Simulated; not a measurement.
# SnO: how the settings move a single-point run

Aim: see which settings change the result for SnO, by how much, and at what cost. The cell is built on a prototype (NiAs type) and needn't be the phase found in nature.

Program: an electronic-structure code. Level of theory: reference: DFT, r2SCAN, plane waves, PAW. These are calculated values, not measurements.

1 further run of the same task is left out (it didn't finish).

**1. Starting point**

Symmetry: P6_3/mmc, No. 194, hexagonal system. The conventional cell has a = 3.423 Å, b = 3.423 Å, c = 6.418 Å, α = 90.00°, β = 90.00°, γ = 120.00°. Around Sn (site symmetry -3m) lie 6 O at 2.55 Å. Around O (site symmetry -6m2) lie 6 Sn at 2.55 Å.

As a file:

```
CELL_PARAMETERS angstrom
3.42327 0.00000 0.00000
-1.71164 2.96464 0.00000
0.00000 0.00000 6.41796
ATOMIC_POSITIONS crystal
Sn 0.00000 0.00000 0.00000
Sn 0.00000 0.00000 0.50000
O 0.33333 0.66667 0.25000
O 0.66667 0.33333 0.75000
```

**2. The reference run**

input.yaml reads:

```yaml
crystal:
  lattice:
    - [3.4232701772, 0.0, 0.0]
    - [-1.7116350886, 2.9646389374, 0.0]
    - [0.0, 0.0, 6.417955429]
  atoms:
    - { symbol: Sn, position: [0.0, 0.0, 0.0] }
    - { symbol: Sn, position: [0.0, 0.0, 0.5] }
    - { symbol: O, position: [0.3333333333, 0.6666666667, 0.25] }
    - { symbol: O, position: [0.6666666667, 0.3333333333, 0.75] }
kpoints:
  mp_grid: { grid: [6, 6, 4] }
hamiltonian:
  xc: r2scan
scf:
  occupations: { method: fermi_dirac, width: 0.02 }
  n_extra_bands: 5
output:
  forces: true
  stress: true
  eigenvalues: true
```

Launch:

```console
> dft run input.yaml --threads 4 --pin off --max-ram 3686MiB --backend cpu --events-out ev --progress --plain --runs-dir out
```

The program printed, shortened:

```text
Warning: RAYON_NUM_THREADS=4 ignored (pool sized by the plan → 4); use --threads N
scf.n_extra_bands = 5 over 20 filled bands (N_el = 40.0): the run solves 25 bands
[...]
Pseudopotentials: kind: paw
Pseudopotential: Sn, paw, valence charge 14, recommended cutoff 500 eV (meta_gga), Sn.paw
Pseudopotential: O, paw, valence charge 6, recommended cutoff 500 eV (meta_gga), O.paw
Functional definition: r2SCAN
[...]
Crystal: 4 atoms, lattice volume = 65.134 Å³
Basis set: ecut = 500 eV, 1655 PW (Γ), exchange–correlation on 100×100×192 points (64 copies of the dense FFT grid, shifted against one another)
Bands: 25, of which v1, the nominal top of the filled ones, is band 20 counted from 1 (19 counted from 0)
Symmetry: 24 space group operations
Space group: P63/mmc (ITA 194), of the structure as read, at distance tolerance 4.0e-5 Å
k-points: 21 of 144
[...]
SCF iter   1: F=—  HF=-13211.844446 eV  |F-HF|=—  |Δ(HF+E_count)|=         —  Δρ=8.27e-3  dr2=5.77e-2  dr2_τ=6.06e-2  ethr=1.77e-3  ⟨swp⟩=6.7  Hψ=2531  notcnv=0
[...]
SCF iter   8: F=-13211.895783 eV  HF=-13211.895783 eV  |F-HF|=1.82e-10  |Δ(HF+E_count)|=   1.84e-9  Δρ=1.34e-6  dr2=9.96e-10  dr2_τ=3.62e-11  ethr=2.50e-10  ⟨swp⟩=8.2  Hψ=2005  notcnv=0
[...]
SCF converged after 8 iterations
Free energy (F): -13211.895783 eV
[...]
E sigma→0 (E₀):  -13211.895404 eV
Entropy (-TS):   -0.000757 eV (-0.189 meV/atom)
Fermi energy:    11.050387 eV
[...]
--- Forces (eV/Å), atoms counted from 1 ---
  atom   1  Sn    -0.00000000     0.00000000    -0.00000000
  atom   2  Sn    -0.00000000     0.00000000    -0.00000000
  atom   3  O     -0.00000000    -0.00000000     0.00000000
  atom   4  O     -0.00000000     0.00000000     0.00000000
[...]
--- Stress (GPa, compression-positive) ---
       -0.123243      -0.000000       0.000000
       -0.000000      -0.123243       0.000000
        0.000000       0.000000       0.505580
  P = ⅓ Tr σ = 0.0864 GPa (0.864 kbar)
--- Band table (eV; the first three rows and the last of 21) ---
  k-point 0: bands = ["-11.8188", "-11.6808", "-11.6808", "-11.6668", "-11.6668", "-11.6187", "-11.6187", "-11.6068", "-11.5433", "-11.5433", "-8.9900", "-8.4993", "1.2901", "3.6295", "6.7234", "7.6078", "7.6078", "7.8311", "7.8311", "10.5216", "11.5254", "17.2853", "17.2853", "18.4501", "18.6333"]
[...]
```

Run time: 3 s. Hardware: 4 threads of Arm Neoverse N1, shared host; peak memory 0.51 GiB.

**3. Changed: mp_grid.grid [2, 2, 2]**

input.yaml, as its differences from that of step 2:

```diff
@@ -11,3 +11,3 @@
 kpoints:
-  mp_grid: { grid: [6, 6, 4] }
+  mp_grid: { grid: [2, 2, 2] }
 hamiltonian:
```

Launch:

```console
> dft run input.yaml --threads 4 --pin off --max-ram 3686MiB --backend cpu --events-out ev --progress --plain --runs-dir out
```

The program printed, shortened:

```text
Warning: RAYON_NUM_THREADS=4 ignored (pool sized by the plan → 4); use --threads N
scf.n_extra_bands = 5 over 20 filled bands (N_el = 40.0): the run solves 25 bands
[...]
[... 4 set-up lines as earlier in the session ...]
[...]
Crystal: 4 atoms, lattice volume = 65.134 Å³
Basis set: ecut = 500 eV, 1655 PW (Γ), exchange–correlation on 100×100×192 points (64 copies of the dense FFT grid, shifted against one another)
Bands: 25, of which v1, the nominal top of the filled ones, is band 20 counted from 1 (19 counted from 0)
[... 2 set-up lines as earlier in the session ...]
k-points: 4 of 8
[...]
SCF iter   1: F=—  HF=-13212.071951 eV  |F-HF|=—  |Δ(HF+E_count)|=         —  Δρ=2.06e-2  dr2=1.83e-1  dr2_τ=1.33e-2  ethr=1.77e-3  ⟨swp⟩=6.5  Hψ=466  notcnv=0
[...]
SCF iter   9: F=-13212.096907 eV  HF=-13212.096907 eV  |F-HF|=3.11e-10  |Δ(HF+E_count)|=   5.95e-8  Δρ=4.19e-6  dr2=1.49e-8  dr2_τ=5.56e-10  ethr=2.50e-10  ⟨swp⟩=7.8  Hψ=392  notcnv=0
[...]
SCF converged after 9 iterations
Free energy (F): -13212.096907 eV
[...]
E sigma→0 (E₀):  -13212.089002 eV
Entropy (-TS):   -0.015810 eV (-3.952 meV/atom)
Fermi energy:    10.190815 eV
[...]
--- Forces (eV/Å), atoms counted from 1 ---
  atom   1  Sn     0.00000000     0.00000000    -0.00000000
  atom   2  Sn     0.00000000     0.00000000     0.00000000
  atom   3  O      0.00000000    -0.00000000     0.00000000
  atom   4  O      0.00000000     0.00000000     0.00000000
[...]
--- Stress (GPa, compression-positive) ---
       -5.059189      -0.000000       0.000000
       -0.000000      -5.059189       0.000000
        0.000000       0.000000      -1.604785
  P = ⅓ Tr σ = -3.9077 GPa (-39.077 kbar)
--- Band table (eV) ---
[... band rows left out ...]
[...]
```

Run time: 1.6 s. Hardware: 4 threads of Arm Neoverse N1, shared host; peak memory 0.44 GiB.

Changing the k-point mesh moves the energy by -50.3 meV/atom, and the pressure goes from 0.1 to -3.9 GPa. Sampling errors of the energy have no fixed sign. Cost: 9 SCF cycles against 8, 1.6 s against 3 s.

**4. Changing settings: occupations.method methfessel_paxton, occupations.width 0.001**

input.yaml, as its differences from that of step 2:

```diff
@@ -15,3 +15,3 @@
 scf:
-  occupations: { method: fermi_dirac, width: 0.02 }
+  occupations: { method: methfessel_paxton, width: 0.001 }
   n_extra_bands: 5
```

Launch:

```console
> dft run input.yaml --threads 4 --pin off --max-ram 3686MiB --backend cpu --events-out ev --progress --plain --runs-dir out
```

The program printed, shortened:

```text
Warning: RAYON_NUM_THREADS=4 ignored (pool sized by the plan → 4); use --threads N
scf.n_extra_bands = 5 over 20 filled bands (N_el = 40.0): the run solves 25 bands
[...]
[... 4 set-up lines as earlier in the session ...]
[...]
Crystal: 4 atoms, lattice volume = 65.134 Å³
Basis set: ecut = 500 eV, 1655 PW (Γ), exchange–correlation on 100×100×192 points (64 copies of the dense FFT grid, shifted against one another)
Bands: 25, of which v1, the nominal top of the filled ones, is band 20 counted from 1 (19 counted from 0)
[... 2 set-up lines as earlier in the session ...]
k-points: 21 of 144
[...]
SCF converged after 8 iterations
Stability not checked: this state was not tested for a lower state beside it, because cold or Methfessel-Paxton smearing, or corrected tetrahedra, fill the levels in a way that the test cannot read (fill_not_monotonic; see scf.lower_state_search)
Free energy (F): -13211.895037 eV
[...]
E sigma→0 (E₀):  -13211.895035 eV
Entropy (-TS):   -0.000006 eV (-0.002 meV/atom)
Fermi energy:    11.018545 eV
[...]
--- Forces (eV/Å), atoms counted from 1 ---
  atom   1  Sn     0.00000000    -0.00000000     0.00000000
  atom   2  Sn    -0.00000000    -0.00000000     0.00000000
  atom   3  O     -0.00000000    -0.00000000     0.00000000
  atom   4  O      0.00000000     0.00000000     0.00000000
[...]
--- Stress (GPa, compression-positive) ---
       -0.123111      -0.000000       0.000000
        0.000000      -0.123111       0.000000
        0.000000       0.000000       0.505399
  P = ⅓ Tr σ = 0.0864 GPa (0.864 kbar)
--- Band table (eV; the first three rows and the last of 21) ---
[... band rows left out ...]
[...]
```

Wall time 3 s (4 threads of Arm Neoverse N1, shared host); peak memory 0.5 GiB.

Changing the smearing hardly moves the energy: +0.1 meV/atom.

**5. Variant: ecutwfc 350**

input.yaml, as its differences from that of step 2:

```diff
@@ -21 +21,3 @@
   eigenvalues: true
+basis:
+  ecutwfc: 350
```

Launch:

```console
> dft run input.yaml --threads 4 --pin off --max-ram 3686MiB --backend cpu --events-out ev --progress --plain --runs-dir out
```

The program printed, shortened:

```text
Warning: basis.ecutwfc = 350 eV is below the records' recommended 500 eV, and the density's cutoff is lower with it unless basis.ecutrho_ratio is high enough to keep the records' density cutoff: compare with a run at a higher cutoff
Warning: RAYON_NUM_THREADS=4 ignored (pool sized by the plan → 4); use --threads N
scf.n_extra_bands = 5 over 20 filled bands (N_el = 40.0): the run solves 25 bands
[...]
[... 4 set-up lines as earlier in the session ...]
[...]
Crystal: 4 atoms, lattice volume = 65.134 Å³
Basis set: ecut = 350 eV, 943 PW (Γ), exchange–correlation on 96×96×160 points (64 copies of the dense FFT grid, shifted against one another)
Bands: 25, of which v1, the nominal top of the filled ones, is band 20 counted from 1 (19 counted from 0)
[... 2 set-up lines as earlier in the session ...]
k-points: 21 of 144
[...]
SCF iter   1: F=—  HF=-13211.681956 eV  |F-HF|=—  |Δ(HF+E_count)|=         —  Δρ=8.92e-3  dr2=5.03e-2  dr2_τ=6.32e-2  ethr=1.77e-3  ⟨swp⟩=6.7  Hψ=2475  notcnv=0
[...]
SCF iter   7: F=-13211.738994 eV  HF=-13211.738994 eV  |F-HF|=2.20e-9  |Δ(HF+E_count)|=   1.10e-6  Δρ=5.71e-6  dr2=1.63e-8  dr2_τ=1.08e-9  ethr=2.50e-10  ⟨swp⟩=7.7  Hψ=2386  notcnv=0
[...]
SCF converged after 7 iterations
Free energy (F): -13211.738994 eV
[...]
E sigma→0 (E₀):  -13211.738615 eV
Entropy (-TS):   -0.000758 eV (-0.189 meV/atom)
Fermi energy:    11.050491 eV
[...]
--- Forces (eV/Å), atoms counted from 1 ---
  atom   1  Sn     0.00000000     0.00000000     0.00000000
  atom   2  Sn     0.00000000     0.00000000    -0.00000000
  atom   3  O     -0.00000000    -0.00000000     0.00000000
  atom   4  O      0.00000000     0.00000000     0.00000000
[...]
--- Stress (GPa, compression-positive) ---
        0.070873      -0.000000       0.000000
        0.000000       0.070873       0.000000
        0.000000       0.000000       0.660678
  P = ⅓ Tr σ = 0.2675 GPa (2.675 kbar)
--- Band table (eV; the first three rows and the last of 21) ---
[... band rows left out ...]
[...]
```

Wall time 2 s (4 threads of Arm Neoverse N1, shared host); peak memory 0.43 GiB.

Changing the cutoff moves the energy by +39.2 meV/atom. The lower cutoff gives the higher energy: the smaller basis describes the state less well. The log warns that the cutoff is under what these potentials recommend, so the shift is basis error. Cost: 7 SCF cycles against 8, 2 s against 3 s.

**6. Changing settings: occupations.method gaussian, occupations.width 0.001**

input.yaml, as its differences from that of step 2:

```diff
@@ -15,3 +15,3 @@
 scf:
-  occupations: { method: fermi_dirac, width: 0.02 }
+  occupations: { method: gaussian, width: 0.001 }
   n_extra_bands: 5
```

Launch:

```console
> dft run input.yaml --threads 4 --pin off --max-ram 3686MiB --backend cpu --events-out ev --progress --plain --runs-dir out
```

The program printed, shortened:

```text
Warning: RAYON_NUM_THREADS=4 ignored (pool sized by the plan → 4); use --threads N
scf.n_extra_bands = 5 over 20 filled bands (N_el = 40.0): the run solves 25 bands
[...]
[... 4 set-up lines as earlier in the session ...]
[...]
Crystal: 4 atoms, lattice volume = 65.134 Å³
Basis set: ecut = 500 eV, 1655 PW (Γ), exchange–correlation on 100×100×192 points (64 copies of the dense FFT grid, shifted against one another)
Bands: 25, of which v1, the nominal top of the filled ones, is band 20 counted from 1 (19 counted from 0)
[... 2 set-up lines as earlier in the session ...]
k-points: 21 of 144
[...]
SCF iter   1: F=—  HF=-13211.843709 eV  |F-HF|=—  |Δ(HF+E_count)|=         —  Δρ=8.27e-3  dr2=5.77e-2  dr2_τ=6.06e-2  ethr=1.77e-3  ⟨swp⟩=6.8  Hψ=2545  notcnv=0
[...]
SCF iter   8: F=-13211.895046 eV  HF=-13211.895046 eV  |F-HF|=1.27e-10  |Δ(HF+E_count)|=   1.17e-9  Δρ=1.29e-6  dr2=9.19e-10  dr2_τ=3.37e-11  ethr=2.50e-10  ⟨swp⟩=8.8  Hψ=2080  notcnv=0
[...]
SCF converged after 8 iterations
Free energy (F): -13211.895046 eV
[...]
E sigma→0 (E₀):  -13211.895038 eV
Entropy (-TS):   -0.000015 eV (-0.004 meV/atom)
Fermi energy:    11.018792 eV
[...]
--- Forces (eV/Å), atoms counted from 1 ---
  atom   1  Sn     0.00000000     0.00000000     0.00000000
  atom   2  Sn     0.00000000    -0.00000000     0.00000000
  atom   3  O     -0.00000000    -0.00000000     0.00000000
  atom   4  O      0.00000000     0.00000000     0.00000000
[...]
--- Stress (GPa, compression-positive) ---
       -0.123111      -0.000000       0.000000
       -0.000000      -0.123111       0.000000
        0.000000       0.000000       0.505399
  P = ⅓ Tr σ = 0.0864 GPa (0.864 kbar)
--- Band table (eV; the first three rows and the last of 21) ---
[... band rows left out ...]
[...]
```

Wall time 3 s (4 threads of Arm Neoverse N1, shared host); peak memory 0.5 GiB.

Changing the smearing hardly moves the energy: +0.1 meV/atom.

**7. Changing settings: pseudopotentials.kind nc**

input.yaml, as its differences from that of step 2:

```diff
@@ -14,2 +14,3 @@
   xc: r2scan
+  pseudopotentials: { kind: nc }
 scf:
```

Launch:

```console
> dft run input.yaml --threads 4 --pin off --max-ram 3686MiB --backend cpu --events-out ev --progress --plain --runs-dir out
```

The program printed, shortened:

```text
Warning: RAYON_NUM_THREADS=4 ignored (pool sized by the plan → 4); use --threads N
scf.n_extra_bands = 5 over 20 filled bands (N_el = 40.0): the run solves 25 bands
[...]
Pseudopotentials: kind: nc
Pseudopotential: Sn, nc, valence charge 14, recommended cutoff 1220 eV (normal), Sn.nc.paw
Pseudopotential: O, nc, valence charge 6, recommended cutoff 1290 eV (normal), O.nc.paw
[... 1 set-up line as earlier in the session ...]
[...]
Crystal: 4 atoms, lattice volume = 65.134 Å³
Basis set: ecut = 1290 eV, 6871 PW (Γ), exchange–correlation on 180×180×320 points (64 copies of the dense FFT grid, shifted against one another)
Bands: 25, of which v1, the nominal top of the filled ones, is band 20 counted from 1 (19 counted from 0)
[... 2 set-up lines as earlier in the session ...]
k-points: 21 of 144
[...]
SCF iter   1: F=—  HF=-5296.718195 eV  |F-HF|=—  |Δ(HF+E_count)|=         —  Δρ=4.42e-2  dr2=8.94e-1  dr2_τ=6.58e-1  ethr=2.22e-3  ⟨swp⟩=2.0  Hψ=5449  notcnv=0
[...]
SCF iter   8: F=-5296.598993 eV  HF=-5296.598993 eV  |F-HF|=5.56e-9  |Δ(HF+E_count)|=   3.58e-7  Δρ=7.35e-6  dr2=1.70e-8  dr2_τ=5.23e-8  ethr=2.50e-10  ⟨swp⟩=18.8  Hψ=4934  notcnv=0
[...]
SCF converged after 8 iterations
Free energy (F): -5296.598993 eV
[...]
E sigma→0 (E₀):  -5296.598613 eV
Entropy (-TS):   -0.000759 eV (-0.190 meV/atom)
Fermi energy:    11.173845 eV
[...]
--- Forces (eV/Å), atoms counted from 1 ---
  atom   1  Sn    -0.00000000     0.00000000     0.00000000
  atom   2  Sn     0.00000000     0.00000000     0.00000000
  atom   3  O      0.00000000    -0.00000000     0.00000000
  atom   4  O      0.00000000     0.00000000     0.00000000
[...]
--- Stress (GPa, compression-positive) ---
       -0.133617      -0.000000       0.000000
        0.000000      -0.133617       0.000000
        0.000000       0.000000       0.502918
  P = ⅓ Tr σ = 0.0786 GPa (0.786 kbar)
--- Band table (eV; the first three rows and the last of 21) ---
[... band rows left out ...]
[...]
```

It took 13 s on 4 threads of Arm Neoverse N1, shared host; peak memory 1.2 GiB.

Total energies don't compare across a change of potentials; pressure, gap, moments and forces, where computed, barely move. The two sets of potentials agree on what can be compared. Cost: 13 s against 3 s.

**8. Comparison**

| run | ending | energy change | pressure (GPa) | gap (eV) | force (eV/Å) | cycles | time |
| --- | --- | --- | --- | --- | --- | --- | --- |
| reference | converged | 0 | 0.1 | 0.00 | 0.00 | 8 | 3 s |
| 1: mp_grid.grid [2, 2, 2] | converged | -50.3 meV/atom | -3.9 | 0.00 | 0.00 | 9 | 1.6 s |
| 2: occupations.method methfessel_paxton, occupations.width 0.001 | converged | +0.1 meV/atom (σ→0) | 0.1 | 0.00 | 0.00 | 8 | 3 s |
| 3: ecutwfc 350 | converged | +39.2 meV/atom | 0.3 | 0.00 | 0.00 | 7 | 2 s |
| 4: occupations.method gaussian, occupations.width 0.001 | converged | +0.1 meV/atom (σ→0) | 0.1 | 0.00 | 0.00 | 8 | 3 s |
| 5: pseudopotentials.kind nc | converged | not comparable | 0.1 | 0.00 | 0.00 | 8 | 13 s |

Residual by cycle in the longest SCF loop of each run; runs are numbered as in the table. The quantity is the density residual dr2, in eV.

```
cycle  reference    run 1    run 2    run 3    run 4    run 5
    1     0.0577    0.183   0.0577   0.0503   0.0577    0.894
    2    0.00648     0.26  0.00648  0.00929  0.00648    0.266
    3    0.00176   0.0204  0.00176   6.6e-4  0.00176   0.0655
    4     1.7e-4  0.00252   1.7e-4   3.4e-5   1.7e-4  0.00454
    5     9.7e-6   7.7e-4   9.6e-6   5.2e-5   9.6e-6   2.6e-4
    6     6.0e-6   8.8e-5   5.9e-6   6.6e-6   5.9e-6   1.5e-5
    7     1.2e-7   6.5e-6   1.1e-7   1.6e-8   1.1e-7   1.3e-6
    8     1.0e-9   3.2e-7  9.3e-10        -  9.2e-10   1.7e-8
    9          -   1.5e-8        -        -        -        -
```

Semilocal functionals close small gaps, so the missing gap need not be the real solid's. Run 3 ran under the cutoff that the potentials recommend, as the log warns, so basis error is mixed into its values. Of the variants the dearest is «pseudopotentials.kind nc» (13 s), the cheapest «mp_grid.grid [2, 2, 2]» (1.6 s), on a shared host.
